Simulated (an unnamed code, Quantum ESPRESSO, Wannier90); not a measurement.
# Ballistic channels from Wannier functions: straight Sb chain, spacing 2.56 Å, part 2 of 5

How many channels does the wire offer, and does a small Wannier basis get them right? The wire: straight Sb chain, spacing 2.56 Å.

Quantum ESPRESSO 7.5 and Wannier90 3.1.0; plane-wave DFT, PBE, PseudoDojo norm-conserving pseudopotentials; cross-check by the unnamed code with PAW datasets.

So far. Step 2 (SCF with pw.x): The run needed 8 iterations to bring the estimated error under 1e-07 Ry.

## Step 4: Neighbour list from wannier90 -pp

Level of this step: maximally localised Wannier functions and ballistic conductance; plane-wave DFT, PBE, PseudoDojo norm-conserving pseudopotentials (Wannier90).

The .win file sets projections and windows: states in the frozen window are kept exactly, the outer window gives room to disentangle.

Contents of wan.win:

```
num_wann = 4
num_bands = 17
num_iter = 200
num_print_cycles = 20
conv_tol = 1e-8
conv_window = 5
guiding_centres = true
dis_num_iter = 1500
dis_conv_tol = 1e-8
dis_win_min = -13.1073
dis_win_max = 6.8927
dis_froz_max = -0.6073
search_shells = 120
fermi_energy = -2.1073

transport = true
transport_mode = bulk
one_dim_axis = z
dist_cutoff = 17.8
dist_cutoff_mode = one_dim
tran_win_min = -4.0
tran_win_max = 2.0
tran_energy_step = 0.02

bands_plot = true
bands_num_points = 96
begin kpoint_path
G 0.0 0.0 0.0 Z 0.0 0.0 0.5
end kpoint_path

begin projections
Sb:s;p
end projections

begin unit_cell_cart
ang
  8.0000000000 0.0000000000 0.0000000000
  0.0000000000 8.0000000000 0.0000000000
  0.0000000000 0.0000000000 2.5575000000
end unit_cell_cart

begin atoms_frac
  Sb 0.0000000000 0.0000000000 0.0000000000
end atoms_frac

mp_grid = 1 1 14
begin kpoints
  0.0 0.0 0.0000000000
  0.0 0.0 0.0714285714
  0.0 0.0 0.1428571429
  0.0 0.0 0.2142857143
  0.0 0.0 0.2857142857
  0.0 0.0 0.3571428571
  0.0 0.0 0.4285714286
  0.0 0.0 0.5000000000
  0.0 0.0 0.5714285714
  0.0 0.0 0.6428571429
  0.0 0.0 0.7142857143
  0.0 0.0 0.7857142857
  0.0 0.0 0.8571428571
  0.0 0.0 0.9285714286
end kpoints
```

Run with:

```console
$ OMP_NUM_THREADS=1 wannier90.x -pp wan > wan.pp.log
```

The log of the run:

```text
+---------------------------------------------------+
             |                                                   |
             |                   WANNIER90                       |
             |                                                   |
             +---------------------------------------------------+
             |                                                   |
             |        Welcome to the Maximally-Localized         |
             |        Generalized Wannier Functions code         |
             |                             |
             |                                                   |
             |                                                   |
             |  Wannier90 Developer Group:                       |
             |    Giovanni Pizzi    (EPFL)                       |
             |    Valerio Vitale    (Cambridge)                  |
             |    David Vanderbilt  (Rutgers University)         |
             |    Nicola Marzari    (EPFL)                       |
             |    Ivo Souza         (Universidad del Pais Vasco) |
             |    Arash A. Mostofi  (Imperial College London)    |
             |    Jonathan R. Yates (University of Oxford)       |
             |                                                   |
             |  For the full list of Wannier90 3.x authors,      |
             |  please check the code documentation and the      |
             |  README on the GitHub page of the code            |
             |                                                   |
             |                                                   |
             |  Please cite                                      |
             |                                                   |
             |  [ref] "Wannier90 as a community code:            |
             |        new features and applications",            |
             |        G. Pizzi et al., J. Phys. Cond. Matt. 32,  |
             |        165902 (2020).                             |
             |            |
             |                                                   |
             |  in any publications arising from the use of      |
             |  this code. For the method please cite            |
             |                                                   |
             |  [ref] "Maximally Localized Generalised Wannier   |
             |         Functions for Composite Energy Bands"     |
             |         N. Marzari and D. Vanderbilt              |
             |         Phys. Rev. B 56 12847 (1997)              |
             |                                                   |
             |  [ref] "Maximally Localized Wannier Functions     |
             |         for Entangled Energy Bands"               |
             |         I. Souza, N. Marzari and D. Vanderbilt    |
             |         Phys. Rev. B 65 035109 (2001)             |
             |                                                   |
             |                                                   |
             | Copyright (c) 1996-2020                           |
             |        The Wannier90 Developer Group and          |
             |        individual contributors                    |
             |                                                   |
             |      Release: 3.1.0        5th March    2020      |
             |                                                   |
             | This program is free software; you can            |
             | redistribute it and/or modify it under the terms  |
             | of the GNU General Public License as published by |
             | the Free Software Foundation; either version 2 of |
             | the License, or (at your option) any later version|
             |                                                   |
             | This program is distributed in the hope that it   |
             | will be useful, but WITHOUT ANY WARRANTY; without |
             | even the implied warranty of MERCHANTABILITY or   |
             | FITNESS FOR A PARTICULAR PURPOSE. See the GNU     |
             | General Public License for more details.          |
             |                                                   |
             | You should have received a copy of the GNU General|
             | Public License along with this program; if not,   |
             | write to the Free Software Foundation, Inc.,      |
             | 675 Mass Ave, Cambridge, MA 02139, USA.           |
             |                                                   |
             +---------------------------------------------------+
[date or host left out]
             +---------------------------------------------------+

 ******************************************************************************
 * -> Using CODATA 2006 constant values                                       *
 *    (                      *
 * -> Using Bohr value from CODATA                                            *
 ******************************************************************************

 Running in serial (with parallel executable)

                                    ------
                                    SYSTEM
                                    ------

                              Lattice Vectors (Ang)
                    a_1     8.000000   0.000000   0.000000
                    a_2     0.000000   8.000000   0.000000
                    a_3     0.000000   0.000000   2.557500

                   Unit Cell Volume:     163.68000  (Ang^3)

                        Reciprocal-Space Vectors (Ang^-1)
                    b_1     0.785398   0.000000   0.000000
                    b_2     0.000000   0.785398   0.000000
                    b_3     0.000000   0.000000   2.456768

 *----------------------------------------------------------------------------*
 |   Site       Fractional Coordinate          Cartesian Coordinate (Ang)     |
 +----------------------------------------------------------------------------+
 | Sb   1   0.00000   0.00000   0.00000   |    0.00000   0.00000   0.00000    |
 *----------------------------------------------------------------------------*
                                ------------
                                K-POINT GRID
                                ------------

             Grid size =  1 x  1 x 14      Total points =   14

 *---------------------------------- MAIN ------------------------------------*
 |  Number of Wannier Functions               :                 4             |
 |  Number of Objective Wannier Functions     :                 4             |
[...]
|  Write on-site energies <0n|H|0n> to file  :                 F             |
 |  Use guiding centre to control phases      :                 T             |
 |  Use phases for initial projections        :                 F             |
 |  Iterations before starting guiding centres:                 0             |
 |  Iterations between using guiding centres  :                 1             |
 *----------------------------------------------------------------------------*
 *------------------------------- DISENTANGLE --------------------------------*
 |  Using band disentanglement                :                 T             |
 |  Total number of iterations                :              1500             |
 |  Mixing ratio                              :             0.500             |
 |  Convergence tolerence                     :         1.000E-08             |
 |  Convergence window                        :                 3             |
 *----------------------------------------------------------------------------*
 *-------------------------------- PLOTTING ----------------------------------*
 |  Plotting interpolated bandstructure       :                 T             |
 |   Number of K-path sections                :                 1             |
 |   Divisions along first K-path section     :                96             |
 |   Output format                            :           gnuplot             |
 |   Output mode                              :               s-k             |
 *----------------------------------------------------------------------------*
 |   K-space path sections:                                                   |
 |    From: G       0.000  0.000  0.000     To: Z       0.000  0.000  0.500   |
 *----------------------------------------------------------------------------*
 *------------------------------- TRANSPORT ----------------------------------*
 |  Transport mode                            :              bulk             |
 |   Hamiltonian from external files          :                 F             |
 |   System extended in                       :                 z             |
 |   Centre of the unit cell to which WF are translated (fract. coords):      |
 |                                       0.000000,    0.000000,    0.000000   |
 |  Fermi energy (eV)                         :            -2.107             |
 *----------------------------------------------------------------------------*

 *---------------------------------- K-MESH ----------------------------------*
 +----------------------------------------------------------------------------+
 |                    Distance to Nearest-Neighbour Shells                    |
 |                    ------------------------------------                    |
 |          Shell             Distance (Ang^-1)          Multiplicity         |
 |          -----             -----------------          ------------         |
 |             1                   0.175483                      2            |
 |             2                   0.350967                      2            |
 |             3                   0.526450                      2            |
 |             4                   0.701934                      2            |
 |             5                   0.785398                      4            |
 |             6                   0.804764                      8            |
 |             7                   0.860249                      8            |
 |             8                   0.877417                      2            |
 |             9                   0.945516                      8            |
 |            10                   1.052901                      2            |
 |            11                   1.053357                      8            |
 |            12                   1.110721                      4            |
 |            13                   1.124498                      8            |
 |            14                   1.164851                      8            |
 |            15                   1.177587                      8            |
 |            16                   1.228384                      2            |
[...]
|           113                   2.917493                     16            |
 |           114                   2.937873                      8            |
 |           115                   2.942946                      8            |
 |           116                   2.943272                     16            |
 |           117                   2.964610                     16            |
 |           118                   2.983219                      2            |
 |           119                   3.019450                      8            |
 |           120                   3.019928                     16            |
 +----------------------------------------------------------------------------+
 | The b-vectors are chosen automatically                                     |
 | The following shells are used:   1,  5                                     |
 +----------------------------------------------------------------------------+
 |                        Shell   # Nearest-Neighbours                        |
 |                        -----   --------------------                        |
 |                          1               2                                 |
 |                          5               4                                 |
 +----------------------------------------------------------------------------+
 | Completeness relation is fully satisfied [Eq. (B1), PRB 56, 12847 (1997)]  |
 +----------------------------------------------------------------------------+
 |                  b_k Vectors (Ang^-1) and Weights (Ang^2)                  |
 |                  ----------------------------------------                  |
 |            No.         b_k(x)      b_k(y)      b_k(z)        w_b           |
 |            ---        --------------------------------     --------        |
 |             1         0.000000    0.000000    0.175483    16.236695        |
 |             2         0.000000    0.000000   -0.175483    16.236695        |
 |             3         0.785398    0.000000    0.000000     0.810569        |
 |             4         0.000000    0.785398    0.000000     0.810569        |
 |             5         0.000000   -0.785398    0.000000     0.810569        |
 |             6        -0.785398    0.000000    0.000000     0.810569        |
 +----------------------------------------------------------------------------+
 |                           b_k Directions (Ang^-1)                          |
 |                           -----------------------                          |
 |            No.           x           y           z                         |
 |            ---        --------------------------------                     |
 |             1         0.000000    0.000000    0.175483                     |
 |             2         0.785398    0.000000    0.000000                     |
 |             3         0.000000    0.785398    0.000000                     |
 +----------------------------------------------------------------------------+

 *============================================================================*

 Starting a new Wannier90 calculation ...

 Exiting... wan.nnkp written.
```

## Step 5: Overlaps and projections

pw2wannier90.x computes the overlaps between neighbouring k-points and the projections.

Contents of wan.p2w.in:

```
&inputpp
  prefix = 'nscf'
  outdir = './out'
  seedname = 'wan'
  write_mmn = .true.
  write_amn = .true.
  write_unk = .false.
/
```

Run with:

```console
$ OMP_NUM_THREADS=1 mpirun -n 2 pw2wannier90.x -in wan.p2w.in > wan.p2w.out
```

The log of the run:

```text
[banner, memory and clock lines left out]
Program PW2WANNIER v.7.5 starts

          URL

     Reading nscf_save data

     ./out/nscf.save/

     IMPORTANT: XC functional enforced from input :
     Exchange-correlation= PBE
                           (   1   4   3   4   0   0   0)
     Any further DFT definition will be discarded
     Please, verify this is what you really want

     Reading collected, re-writing distributed wavefunctions

      Spin CASE ( default = unpolarized )

  Wannier mode is: standalone

  -----------------
  *** Reading nnkp
  -----------------

  Checking info from wannier.nnkp file

  - Real lattice is ok
  - Reciprocal lattice is ok
  - K-points are ok
  - Number of wannier functions is ok (  4)
  - All guiding functions are given

  Projections:
    0.000000    0.000000    0.000000  0  1  1    1.000000
    0.000000    0.000000    0.000000  1  1  1    1.000000
    0.000000    0.000000    0.000000  1  2  1    1.000000
    0.000000    0.000000    0.000000  1  3  1    1.000000

  Reading data about k-point neighbours

  All neighbours are found

  Opening pp-files

  *** Compute  A projections

  Number of local k points =       14
       1       2       3       4       5       6       7       8       9      10
      11      12      13      14
  AMN calculated

  ---------------
  *** Compute  M
  ---------------

  Number of local k points =       14
       1       2       3       4       5       6       7       8       9      10
      11      12      13      14
  MMN calculated

  *** Orbital terms are not computed

  *** SHC terms are not computed

  ----------------
  *** Write bands
  ----------------

  *** Plot info is not printed

  *** Parity info is not printed

  ------------
  *** Stop pp
  ------------

     Internal routines:
```

(Part 2 of 5 ends here.)

[Logs are printed without paths, hosts, clocks, repeated set-up lines and the standing remarks that a program may print on its own settings, such as how far it seeks lower states.]

[Hosts, paths, dates, database ids (printed as entryN), source tags and the programs' standing remarks are cut or masked in the printed files.]

[Maps of the electrostatic potential energy from the unnamed code leave out the sawtooth potential of an applied field or a dipole correction, so their vacuum need not be flat; planar profiles and work functions include it.]
